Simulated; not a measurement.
# Phonon-limited resistivity of Os-Cu-Os stack of (111) layers

How good a conductor is Os-Cu-Os stack of (111) layers when only phonons scatter, and how much computing does the answer need?

Main program and level: unnamed code; DFT PBE, scalar-relativistic, plane waves, PAW; PAW set soft_1.

This is a report of a sequence of runs, with most program output left out.

In doubt: the program doubts the meshes or the phonons of the coupling sums (steps 7, 8), which bears on λ, Tc and transport values.

## (1) The structure

The cell holds 3 atoms: 2 Os and 1 Cu. Cell: a = 2.553 Å, b = 2.553 Å, c = 15.168 Å, α = 90.0°, β = 90.0°, γ = 120.0°. Vacuum lies along c.

Coordinates:

```cif
data_structure
_symmetry_space_group_name_H-M 'P 1'
_symmetry_Int_Tables_number 1
_cell_length_a 2.5527
_cell_length_b 2.5527
_cell_length_c 15.1685
_cell_angle_alpha 90.000
_cell_angle_beta 90.000
_cell_angle_gamma 120.000
_cell_volume 85.60
loop_
_atom_site_label
_atom_site_type_symbol
_atom_site_fract_x
_atom_site_fract_y
_atom_site_fract_z
_atom_site_occupancy
Os1 Os 0.00000 0.00000 0.36259 1
Cu2 Cu 0.33333 0.66667 0.50000 1
Os3 Os 0.66667 0.33333 0.63741 1
```

## (2) Rough relaxation

Large forces or a large pressure at the start call for a first relaxation with loose thresholds.

input.yaml reads:

```yaml
crystal:
  lattice:
    - [2.55266, 0.0, 0.0]
    - [-1.27633, 2.21066, 0.0]
    - [0.0, 0.0, 15.16847]
  atoms:
    - { symbol: Os, position: [0.0, 0.0, 0.36259428] }
    - { symbol: Cu, position: [0.33333333, 0.66666667, 0.5] }
    - { symbol: Os, position: [0.66666667, 0.33333333, 0.63740572] }
  periodic: [true, true, false]
kpoints:
  mp_grid: { grid: [9, 9, 1] }
hamiltonian:
  xc: pbe
  pseudopotentials: { kind: paw, paw: { folder: soft_1 } }
scf:
  occupations: { method: gaussian, width: 0.1 }
output:
  forces: true
  stress: true
  eigenvalues: true
relax:
  adjacent_minimum: "off"
  f_tol: 0.05
  max_steps: 80
  cell: { stress_2d_tol: 0.02 }
```

On the command line:

```sh
$ dft run input.yaml --threads 8 --pin off --max-ram 20480MiB --backend cpu --events-out ev --progress --plain --runs-dir out
```

Run time: 8.1 s. Hardware: 8 threads of Arm Neoverse V1, shared host; peak memory 0.64 GiB; 54 s of CPU time.

Step by step:

```tsv
step	energy less that of the first step (eV)	largest force component (eV/Å)	volume (Å³)
1	0.0000	1.1770	181.35
2	-0.2356	0.0608	194.63
3	-0.2659	0.0305	190.85
4	-0.2675	0.0006	189.92
5	-0.2675	0.0001	189.90
6*	-0.2689	0.0002	189.90
7	-0.2689	0.0000	189.88
8*	-0.2689	0.0000	189.88
```

Relaxation steps marked * repeat the geometry before them on a plane-wave basis chosen anew for their cell, so energy and pressure can jump there.

The run keeps the 12 symmetry operations that it works with, so distortions that break them were not tested.

```tsv
cell as run	before	after	change
a (Å)	2.553	2.612	+2.3 %
b (Å)	2.553	2.612	+2.3 %
```

The atoms that moved most (Å, along periodic axes as changes of fractional coordinates times the final cell, across vacuum about the mean position):

```tsv
atom	dx	dy	dz	length
Os3	0.000	0.000	0.100	0.100
Os1	0.000	0.000	-0.100	0.100
```

The relaxed structure:

```xyz
3
Lattice="2.6120 0.0000 0.0000 -1.3060 2.2621 0.0000 0.0000 0.0000 32.1369" Properties=species:S:1:pos:R:3
Os    0.0000    0.0000    5.3997
Cu    0.0000    1.5080    7.5842
Os    1.3060    0.7540    9.7688
```

Numbers from this step:

```
metallic on mesh  : yes
gap on the k-mesh : 0 eV
```

The relaxation ends with a largest force component of 1.8e-5 eV/Å.

## (3) Relaxation

Lattice constant and positions set the bands and the force constants, so the cell is relaxed first.

input.yaml reads:

```yaml
crystal:
  lattice:
    - [2.6120098554, 0.0, 0.0]
    - [-1.3060049277, 2.2620668897, 0.0]
    - [0.0, 0.0, 32.1369381666]
  atoms:
    - { symbol: Os, position: [0.0, 0.0, 0.1680208387] }
    - { symbol: Cu, position: [0.3333333333, 0.6666666667, 0.2359974357] }
    - { symbol: Os, position: [0.6666666667, 0.3333333333, 0.3039740328] }
  periodic: [true, true, false]
kpoints:
  mp_grid: { grid: [12, 12, 1] }
hamiltonian:
  xc: pbe
  pseudopotentials: { kind: paw, paw: { folder: soft_1 } }
scf:
  occupations: { method: gaussian, width: 0.1 }
output:
  forces: true
  stress: true
  eigenvalues: true
  write_density: true
  write_potential: true
  elf: true
  volumetric_format: npy
relax:
  adjacent_minimum: "off"
  f_tol: 0.005
  max_steps: 80
  cell: { stress_2d_tol: 0.02 }
```

It took 6.3 s on 8 threads; peak memory 0.71 GiB; 44 s of CPU time.

Little changed from the start: no atom moved by 0.005 Å and no cell edge by 0.1 %.

Valence density in the ca plane at fractional y = 0.333, with atoms of Os within 0.2 Å of it. It is the smooth field of the valence electrons, not physical close to the nuclei.

Values in e/Å³, 5 rows by 16 columns, each cell a mean:
```
0.0 0.0 0.0 0.0 0.2 0.6 0.3 0.3 0.3 3.5 2.3 0.1 0.0 0.0 0.0 0.0
0.0 0.0 0.0 0.0 0.2 0.4 0.2 0.2 0.4 5.9 4.2 0.1 0.0 0.0 0.0 0.0
0.0 0.0 0.0 0.0 0.2 0.6 0.3 0.3 0.4 3.3 2.2 0.1 0.0 0.0 0.0 0.0
0.0 0.0 0.0 0.0 0.3 1.6 0.5 0.8 0.4 0.7 0.5 0.1 0.0 0.0 0.0 0.0
0.0 0.0 0.0 0.0 0.3 1.6 0.5 0.7 0.4 0.7 0.5 0.1 0.0 0.0 0.0 0.0
```
Columns run along c (16.0 Å, from fractional 0.00 to 0.50 of the cell), rows up along a (2.6 Å). Atoms in or near the plane, at fractional coordinates: Os at (0.30, 0.67).

ELF in the ca plane at fractional y = 0.333, with atoms of Os within 0.2 Å of it. It is the smooth field of the valence electrons, not physical close to the nuclei.

Ten even steps from '0' (0.00) to '9' (0.62), each cell a mean:
```
00000000023555554443223546897433210000000000
00000000023566655433334568989743210000000000
00000000023677665433335679879843210000000000
00000000023566555433234568999643210000000000
00000000013444554443223445786443210000000000
00000000013444665443222344555554210000000000
00000000013445775442222345556654210000000000
00000000013444664443222344555443210000000000
```
Columns run along c (16.0 Å, from fractional 0.00 to 0.50 of the cell), rows up along a (2.6 Å). Atoms in or near the plane, at fractional coordinates: Os at (0.30, 0.67).

Electrostatic potential energy in the ca plane at fractional y = 0.333, with atoms of Os within 0.2 Å of it. With pseudopotentials it is smooth inside the atoms' cores, unlike the true potential.

Ten even steps from '0' (-61 eV) to '9' (0 eV), each cell a mean:
```
99999999999998777899888874102689999999999999
99999999999999888999999861000489999999999999
99999999999999889999999860000489999999999999
99999999999998888999999871000589999999999999
99999999999998667898878885214799999999999999
99999999999986436888667888767899999999999999
99999999999986325887557898888999999999999999
99999999999986446888667887667899999999999999
```
Columns run along c (16.0 Å, from fractional 0.00 to 0.50 of the cell; values clipped at the 3rd and 97th percentile), rows up along a (2.6 Å). Atoms in or near the plane, at fractional coordinates: Os at (0.30, 0.67).

## (4) Relaxing tightly for phonons

Phonons are second derivatives about the minimum, so the remaining forces must be small: the thresholds are tightened.

input.yaml, the sections that differ from step 3:

```yaml
crystal:
  lattice:
    - [2.6116298659, 0.0, 0.0]
    - [-1.3058149329, 2.2617378091, 0.0]
    - [0.0, 0.0, 32.1369381666]
  atoms:
    - { symbol: Os, position: [0.0, 0.0, 0.1679488749] }
    - { symbol: Cu, position: [0.3333333333, 0.6666666667, 0.2359974357] }
    - { symbol: Os, position: [0.6666666667, 0.3333333333, 0.3040459965] }
  periodic: [true, true, false]
scf:
  occupations: { method: methfessel_paxton, width: 0.2 }
relax:
  adjacent_minimum: "off"
  f_tol: 0.001
  max_steps: 60
  cell: { stress_2d_tol: 0.002 }
# kpoints, hamiltonian, output: as in step 3
```

Elapsed: 6.7 s, on 8 threads; peak memory 0.71 GiB.

Little changed from the start: no atom moved by 0.005 Å and no cell edge by 0.1 %.

ELF in the ca plane at fractional y = 0.000, with atoms of Os within 0.2 Å of it. It is the smooth field of the valence electrons, not physical close to the nuclei.

Ten even steps from '0' (0.00) to '9' (0.62), each cell a mean:
```
00000000013469989765332345566664210000000000
00000000013346897554222344455554210000000000
00000000013444664442222444565443210000000000
00000000013566555532222444675443210000000000
00000000013555554442222444675443210000000000
00000000013445785443222344554443210000000000
00000000013358998654322344555654210000000000
00000000013479879765432345666764210000000000
```
Columns run along c (16.0 Å, from fractional 0.00 to 0.50 of the cell), rows up along a (2.6 Å). Atoms in or near the plane, at fractional coordinates: Os at (0.17, 0.00).

Electrostatic potential energy in the ca plane at fractional y = 0.000, with atoms of Os within 0.2 Å of it. With pseudopotentials it is smooth inside the atoms' cores, unlike the true potential.

Ten even steps from '0' (-63 eV) to '9' (0 eV), each cell a mean:
```
99999999999961000589999999888999999999999999
99999999999974102789888998778999999999999999
99999999999987556898768887546899999999999999
99999999999998888998657886325899999999999999
99999999999998778898667886435899999999999999
99999999999985224788888988667899999999999999
99999999999972001689999998888999999999999999
99999999999860000489999999889999999999999999
```
Columns run along c (16.0 Å, from fractional 0.00 to 0.50 of the cell; values clipped at the 3rd and 97th percentile), rows up along a (2.6 Å). Atoms in or near the plane, at fractional coordinates: Os at (0.17, 0.00).

Valence density in the ca plane at fractional y = 0.000, with atoms of Os within 0.2 Å of it. It is the smooth field of the valence electrons, not physical close to the nuclei.

Ten steps, logarithmic in the rise over the least value, from '0' (0.0 e/Å³) to '9' (8.3 e/Å³), each cell a mean:
```
00000000001258998633222223343211000000000000
00000000000246887433333233444321000000000000
00000000000134565333443334565321000000000000
00000000000123443333554335675321000000000000
00000000000124454333454334665321000000000000
00000000000135776433343334554321000000000000
00000000001247998533322223443211000000000000
00000000001258999643222223333211000000000000
```
Columns run along c (16.0 Å, from fractional 0.00 to 0.50 of the cell), rows up along a (2.6 Å). Atoms in or near the plane, at fractional coordinates: Os at (0.17, 0.00).

## (5) Phonons by linear response: q 2×2×1, k 8×8×1

Before any scattering is computed, the phonons show whether the structure is a minimum.

input.yaml reads:

```yaml
crystal:
  lattice:
    - [2.6116083136, 0.0, 0.0]
    - [-1.3058041568, 2.2617191443, 0.0]
    - [0.0, 0.0, 32.1369381666]
  atoms:
    - { symbol: Os, position: [0.0, 0.0, 0.1679654279] }
    - { symbol: Cu, position: [0.3333333333, 0.6666666667, 0.2359974357] }
    - { symbol: Os, position: [0.6666666667, 0.3333333333, 0.3040294435] }
  periodic: [true, true, false]
kpoints:
  mp_grid: { grid: [8, 8, 1] }
hamiltonian:
  xc: pbe
  pseudopotentials: { kind: paw, paw: { folder: soft_1 } }
scf:
  occupations: { method: methfessel_paxton, width: 0.2 }
output:
  eigenvalues: true
phonons:
  method: dfpt
  qmesh: [2, 2, 1]
  temperatures: { t_max: 1000, t_step: 50 }
  qpath:
    path:
      - [0.0, 0.0, 0.0]
      - [0.5, 0.0, 0.0]
      - [0.33333333, 0.33333333, 0.0]
      - [0.0, 0.0, 0.0]
    npoints: 10
```

The job ended after 40 s (8 threads; peak memory 1.1 GiB).

Numbers from this step:

```yaml
share_of_imaginary_modes_in_the_plain_interpolation_between_solved_wavevectors: 0.388
highest_frequency_solved_or_plainly_interpolated: 236.6 cm⁻¹
```

Solved on the 2×2×1 mesh alone; all other wavevectors are interpolated. Phonon branches along the path, in cm⁻¹:

```tsv
point	branch 1	branch 2	branch 3	branch 4	branch 5	branch 6	branch 7	branch 8	branch 9
Γ	0	0	0	32	32	96	106	106	237
halfway	-103	-79	-76	-45	126	128	135	177	225
M	-148	-142	-116	-71	145	168	186	223	228
halfway	-153	-148	-73	42	154	163	172	218	220
K	-156	-156	91	118	118	132	199	199	215
halfway	-116	-97	-66	-34	127	138	146	184	223
Γ	0	0	0	32	32	96	106	106	237
```

Lowest modes at the softest wavevector of the mesh. The modes at q = (0.000, 0.500, 0.000) (shares of kinetic energy by element, %) (negative means imaginary):

```tsv
mode	frequency (cm⁻¹)	Os %	Cu %
1	-147.9	100	0
2	-141.7	98	2
3	-115.8	100	0
4	-70.8	99	1
5	145.0	1	99
6	168.0	69	31
```

Displacements in mode 1 (-147.9 cm⁻¹), the largest set to 1, in the home cell:
```
Os1 0.00 0.02 1.00
Cu2 0.00 0.00 0.00
Os3 0.00 0.02 1.00
```

Displacements in mode 4 (-70.8 cm⁻¹), the largest set to 1, in the home cell:
```
Os1  1.00  0.00  0.00
Cu2 -0.20  0.00  0.00
Os3 -1.00  0.00  0.00
```

Among the solved wavevectors the lowest mode, translations apart, is -148 cm⁻¹, imaginary.

## (6) Phonons by linear response: q 3×3×1, k 9×9×1

An imaginary mode on so few k-points may come from the sampling, so the phonons are repeated with another q and k mesh.

Edit input.yaml of step 5 so:

```diff
@@ -11,3 +11,3 @@
 kpoints:
-  mp_grid: { grid: [8, 8, 1] }
+  mp_grid: { grid: [9, 9, 1] }
 hamiltonian:
@@ -21,3 +21,3 @@
   method: dfpt
-  qmesh: [2, 2, 1]
+  qmesh: [3, 3, 1]
   temperatures: { t_max: 1000, t_step: 50 }
```

The job ended after 89 s (8 threads; peak memory 1.3 GiB; 11 min of CPU time).

This step gave:

```
zero point energy                                                              : 0.07578 eV/cell
share of imaginary modes in the plain interpolation between solved wavevectors : 0
highest frequency, solved or plainly interpolated                              : 240.8 cm⁻¹
```

Solved on the 3×3×1 mesh alone; all other wavevectors are interpolated. Phonon branches along the path, in cm⁻¹:

```tsv
point	branch 1	branch 2	branch 3	branch 4	branch 5	branch 6	branch 7	branch 8	branch 9
Γ	0	0	0	31	31	98	117	117	238
halfway	28	72	75	84	131	158	168	181	229
M	45	54	92	98	149	189	229	229	241
halfway	42	45	124	128	169	186	215	222	230
K	37	37	164	172	172	179	206	206	215
halfway	31	70	92	102	141	169	176	190	227
Γ	0	0	0	31	31	98	117	117	238
```

Among the solved wavevectors the lowest mode, translations apart, is 31.3 cm⁻¹, so these are real on this k mesh. This mesh lacks the wavevector at which the coarser one was unstable.

## (7) Resistivity: q 3×3×1, k 9×9×1, scattering 18×18×1

Phonons, couplings and the Boltzmann equation in one run.

Edit input.yaml of step 6 so:

```diff
@@ -30 +30,4 @@
     npoints: 10
+  electrical_resistivity:
+    mesh: [18, 18, 1]
+    temperatures: [20.0, 50.0, 77.0, 100.0, 150.0, 200.0, 300.0, 400.0, 600.0, 800.0]
```

The job ended after 2 min (8 threads; peak memory 2.1 GiB; 15 min of CPU time).

Numbers from this step:

| Quantity | Value |
| --- | --- |
| cell height | 32.14 Å |
| sheet resistance 300K | 188.5 Ω/square, mean in the plane |
| resistivity at 300 K | 60.59 μΩ cm, mean of the axes, of the whole cell with its vacuum |
| coupling constant λ | 0.999 |
| density of states at the Fermi level | 2.22 states/eV a spin and cell |
| log mean phonon energy ħω_log | 10.53 meV |
| transport coupling constant λ_tr | 1.113, 1.113, 0 (xx, yy, zz) |
| Drude plasma energy | 4.47, 4.47, 0 eV (xx, yy, zz), of the whole cell with its vacuum |
| second-moment phonon energy ħω₂ | 12.21 meV, from the broadened α²F curve |

The run reports squared frequencies that differ by up to 83 % between the solve mesh and the fine mesh. The program warns of modes at or below zero frequency in the interpolation and leaves them out of its thermodynamic sums. By its own test the run is not converged in the mesh. λ = 0.999 and 188 Ω per square at 300 K. A coarser mesh gave an imaginary mode at a wavevector that this mesh lacks.

## (8) Coupling and resistivity: q 3×3×1, k 12×12×1, scattering 24×24×1

The next rung changes the k mesh of the density and its response; the scattering mesh, which samples the Fermi surface.

Edit input.yaml of step 7 so:

```diff
@@ -11,3 +11,3 @@
 kpoints:
-  mp_grid: { grid: [9, 9, 1] }
+  mp_grid: { grid: [12, 12, 1] }
 hamiltonian:
@@ -31,3 +31,3 @@
   electrical_resistivity:
-    mesh: [18, 18, 1]
+    mesh: [24, 24, 1]
     temperatures: [20.0, 50.0, 77.0, 100.0, 150.0, 200.0, 300.0, 400.0, 600.0, 800.0]
```

Run time: 3.1 min. Hardware: 8 threads; peak memory 2.1 GiB; 23 min of CPU time.

Numbers from this step:

| Item | Value |
| --- | --- |
| zero point energy | 0.07287 eV/cell |
| share of imaginary modes in the plain interpolation between solved wavevectors | 0.0015 |
| highest frequency, solved or plainly interpolated | 237.7 cm⁻¹ |
| sheet resistance 300K | 212.5 Ω/square, mean in the plane |
| resistivity at 300 K | 68.31 μΩ cm, mean of the axes, of the whole cell with its vacuum |
| coupling constant λ | 1.118 |
| density of states at the Fermi level | 2.192 states/eV a spin and cell |
| log mean phonon energy ħω_log | 9.675 meV |
| transport coupling constant λ_tr | 1.364, 1.364, 0 (xx, yy, zz) |
| Drude plasma energy | 4.593, 4.593, 0 eV (xx, yy, zz), of the whole cell with its vacuum |
| second-moment phonon energy ħω₂ | 11.53 meV, from the broadened α²F curve |

The run reports squared frequencies that differ by up to 82 % between the solve mesh and the fine mesh. The program warns of modes at or below zero frequency in the interpolation and leaves them out of its thermodynamic sums. By its own test the run is not converged in the mesh. λ = 1.12 and 212 Ω per square at 300 K, against 0.999 and 188 in the run with q 3×3×1, k 9×9×1, scattering 18×18×1 (+11.9 % and +12.7 %). N(E_F) moves by -1.3 % and the coupling-weighted phonon energy by -5.6 %; λ goes as N/ω², which would give +10.7 % if the matrix elements stayed. A coarser mesh gave an imaginary mode at a wavevector that this mesh lacks.

## (9) Resistivity: phonons by Fourier interpolation alone, shifted k mesh

The phonons between the solved wavevectors can be interpolated plainly or with the electrons' self-energy, which keeps Kohn anomalies.

Edit input.yaml of step 8 so:

```diff
@@ -11,3 +11,3 @@
 kpoints:
-  mp_grid: { grid: [12, 12, 1] }
+  mp_grid: { grid: [9, 9, 1], shift: [0.5, 0.5, 0.5] }
 hamiltonian:
@@ -31,3 +31,4 @@
   electrical_resistivity:
-    mesh: [24, 24, 1]
+    mesh: [18, 18, 1]
     temperatures: [20.0, 50.0, 77.0, 100.0, 150.0, 200.0, 300.0, 400.0, 600.0, 800.0]
+  electron_occupations: "off"
```

Wall time 3.4 min (8 threads); peak memory 1.7 GiB.

The run ended with an error.

The program's message: “electrical resistivity: the mode of lowest frequency at the wavevector [0.0556, 0.0556, 0.0000] is imaginary, -21.08 cm⁻¹ (written negative): every mode at the wavevectors of the force constants' own …”

The run stops because a mode is imaginary on the scattering mesh, where no scattering rate is defined; denser k meshes, other smearings and, between solved wavevectors, finer q meshes show whether the instability is real.

(Part 1 of 2 ends here.)

[Logs are printed without paths, hosts, clocks, repeated set-up lines and the standing remarks that a program may print on its own settings, such as how far it seeks lower states.]

[Hosts, paths, dates, database ids (printed as entryN), source tags and the programs' standing remarks are cut or masked in the printed files.]
